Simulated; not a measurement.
An input and the part of its output that reports the observables at the nuclei.

The cell is a measured structure from the Crystallography Open Database (COD), relaxed with PBE at fixed cell and then changed (z compressed by 2 %, ions relaxed).

```yaml
crystal:
  lattice:
    - [7.298, 0.0, 0.0]
    - [-3.649, 6.3202533968, 0.0]
    - [0.0, 0.0, 3.82102]
  atoms:
    - { symbol: W, position: [0.5, 0.0, 0.0] }
    - { symbol: W, position: [0.5, 0.5, 0.0] }
    - { symbol: W, position: [0.0, 0.5, 0.0] }
    - { symbol: O, position: [0.5, 0.0, 0.5] }
    - { symbol: O, position: [0.5, 0.5, 0.5] }
    - { symbol: O, position: [0.0, 0.5, 0.5] }
    - { symbol: O, position: [0.2115677222, 0.4231354443, 0.0] }
    - { symbol: O, position: [0.7884322778, 0.2115677222, 0.0] }
    - { symbol: O, position: [0.5768645557, 0.7884322778, 0.0] }
    - { symbol: O, position: [0.7884322778, 0.5768645557, 0.0] }
    - { symbol: O, position: [0.2115677222, 0.7884322778, 0.0] }
    - { symbol: O, position: [0.4231354443, 0.2115677222, 0.0] }
kpoints:
  mp_grid: { grid: [5, 5, 8] }
scf:
  occupations: { method: fermi_dirac, width: 0.02 }
hamiltonian:
  xc: pbe
  pseudopotentials: { kind: paw }
output:
  forces: true
  stress: true
  populations: true
  efg: { quadrupole_moments_barn: { O: -0.02558 }, contact_densities: true }
relax:
  f_tol: 0.02
  max_steps: 60
```

```sh
dft run input.yaml --threads 4 --pin off --max-ram 8192MiB --backend cpu --events-out ev --progress --plain --runs-dir out
```

The run relaxes the ions first, and the block belongs to the relaxed positions.

Of the output, the block on the nuclei alone is shown; the set-up, the SCF iterations, energies, forces and stress are cut. One atom of each set with nearly equal values is shown.

```
--- PAW observables at the nuclei: V_zz in 10²¹ V/m², potentials from the cell's mean, atoms counted from 1 ---
  atom   1  W  V_zz =    -8.109615   η = 0.8255   by run symmetry: allowed
            electrostatic potential = -14798.734548 V   contact ρ = 8822144.959285 e/Å³
  atom   4  O  V_zz =    +3.376166   η = 0.0393   by run symmetry: allowed   C_q = -2.0882 MHz
            electrostatic potential = -622.328262 V   contact ρ = 2157.268715 e/Å³
  atom   7  O  V_zz =    +2.113369   η = 0.3634   by run symmetry: allowed   C_q = -1.3072 MHz
            electrostatic potential = -622.244194 V   contact ρ = 2157.638069 e/Å³
```

The relaxation (2 steps) took 7.4 s of wall time (27 s of CPU time) and 0.68 GiB at its peak, on 4 threads of Arm Neoverse V2 (aarch64; 8 cores open to the job, memory cap 8.0 GiB, no GPU), a shared host with a load of 0.5 a core.

Without spin–orbit coupling the gradients at and beside W can be off by some per cent, at some sites by more. At this changed cell the PBE pressure is 7 GPa.
